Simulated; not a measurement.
## Na: rattling a relaxed structure

The cell was found from a structure generator's guess, not taken from experiment.

Computed with DFT PBE, scalar-relativistic, plane waves, PAW. Plane waves to 420 eV, a k mesh through Γ of 10×10×10 on the computed 3-atom cell and Gaussian smearing (0.10 eV); no spin polarisation.

The cell below (3 atoms, space group Fmmm (No. 69)) is relaxed within its symmetry.

```yaml
crystal:
  lattice:
    - [0.00000, 3.22960, 6.10410]
    - [3.42342, 0.00000, 6.10410]
    - [3.42342, 3.22960, 0.00000]
  atoms:
    - { symbol: Na, position: [0.50000, 0.50000, 0.50000] }
    - { symbol: Na, position: [0.00000, 0.50000, 0.00000] }
    - { symbol: Na, position: [0.50000, 0.00000, 0.50000] }
```

For the test a repeat of it with 6 atoms (edges 4.71, 6.91, 9.41 Å) was strained at random (σ = 1.5 % a component), the atoms were moved at random (σ = 0.10 Å), and all was relaxed again on a coarse 6×4×4 mesh (in the run’s order of axes) with 0.20 eV smearing, with no symmetry imposed.

Task: What happens?

Result: It doesn't return. The energy falls by 161 meV/atom on that mesh, the volume changes by -17.9 %, and the end has space group C2/m (No. 12) at a loose tolerance. Relaxed again on an 18×18×20 mesh with 0.10 eV smearing, the new structure lies 161 meV/atom below the first (mesh in the axes of the run's cell; the cell below is made exact in the group named). Space group I4/mmm (No. 139), tetragonal, a = 3.897 Å, c = 4.872 Å. Na has 12 Na at 3.68–3.90 Å.

```cif
data_structure
_symmetry_space_group_name_H-M 'I4/mmm'
_symmetry_Int_Tables_number 139
_cell_length_a 3.8965
_cell_length_b 3.8965
_cell_length_c 4.8716
_cell_angle_alpha 90.000
_cell_angle_beta 90.000
_cell_angle_gamma 90.000
_cell_volume 73.96
loop_
_atom_site_label
_atom_site_type_symbol
_atom_site_symmetry_multiplicity
_atom_site_Wyckoff_symbol
_atom_site_fract_x
_atom_site_fract_y
_atom_site_fract_z
_atom_site_occupancy
Na1 Na 2 b 0.00000 0.00000 0.50000 1
```

Wall times, where recorded: PBE single point (6 atoms), 19 s; PBE cell relaxation (3 runs), 94 s to 8.5 min each. They ran on one thread of Arm Neoverse V1. Launch command: `dft run input.yaml --threads 1 --pin off --max-ram 2560MiB --backend cpu --events-out ev --progress --plain --runs-dir out`. This isn't a like-for-like benchmark. The hosts were shared, so the times are rough. The program was a development build.
